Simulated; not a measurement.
Computed with DFT PBE, scalar-relativistic, plane waves, PAW. Settings: cutoff 420 eV, Γ-centred meshes spaced at most about 0.3 Å⁻¹, and about 0.25 Å⁻¹ or finer for metals (2π included), Gaussian smearing. No spin polarisation.

Temperature and zero-point effects are left out.

Problem. Order these relaxed structures of Ga2P3 by energy, lowest first, with the energy over the lowest of them.
A.

```xyz
5
Lattice="3.8711 0.0000 0.0000 -1.9355 3.3524 0.0000 0.0000 0.0000 8.0982" Properties=species:S:1:pos:R:3 pbc="T T T"
Ga    0.0000    2.2350    1.2532
Ga    1.9355    1.1175    6.8450
P     0.0000    0.0000    0.0000
P     0.0000    2.2350    3.7449
P     1.9355    1.1175    4.3533
```

B.

```xyz
5
Lattice="3.3734 0.0000 0.0000 0.0000 3.3734 0.0000 0.0000 0.0000 7.8576" Properties=species:S:1:pos:R:3 pbc="T T T"
Ga    1.6867    0.0000    2.9671
Ga    0.0000    1.6867    4.8905
P     0.0000    0.0000    0.0000
P     1.6867    0.0000    6.3180
P     0.0000    1.6867    1.5396
```

C.

```xyz
5
Lattice="4.7538 0.0000 0.0000 0.0000 4.7538 0.0000 0.0000 0.0000 4.7538" Properties=species:S:1:pos:R:3 pbc="T T T"
Ga    0.0000    0.0000    0.0000
Ga    2.3769    2.3769    2.3769
P     0.0000    2.3769    2.3769
P     2.3769    0.0000    2.3769
P     2.3769    2.3769    0.0000
```

Solution. A (0 meV/atom), B (63 meV/atom), C (754 meV/atom). Forms: A P-3m1; B P-4m2; C Pm-3m. Counting P atoms around Ga (those within 1.25 times the shortest such distance or 1.15 times the sum of covalent radii, 1.27 where that leaves under three; a plus sign parts nearer from farther groups; the shortest distance is added where it exceeds 1.18 times the sum of covalent radii; a slash parts the counts of unlike sites): A has Ga 4; B has Ga 4+3 from 2.8 Å; C has Ga 6/12 from 3.4 Å. A holds P–P nets (shortest 2.32 Å); B holds P–P nets (shortest 2.28 Å) (bonds between like non-metal atoms; other contacts aren't counted). All come from invented guesses. The lowest form computed isn't among them: it has the tetradymite type, space group R-3m (No. 166), 17.4 Å³/atom and lies 109 meV/atom below the best shown. Even the lowest of the cells shown lies +0.09 eV/atom against the elements.

In P-3m1, P-4m2, Pm-3m an odd number of electrons in the primitive cell allows no gap without spin; a larger cell or a magnetic state could open one. Cells relaxed within their symmetry can be saddle points. Some types were kept out of the candidates beforehand, so the set may lack a known form.
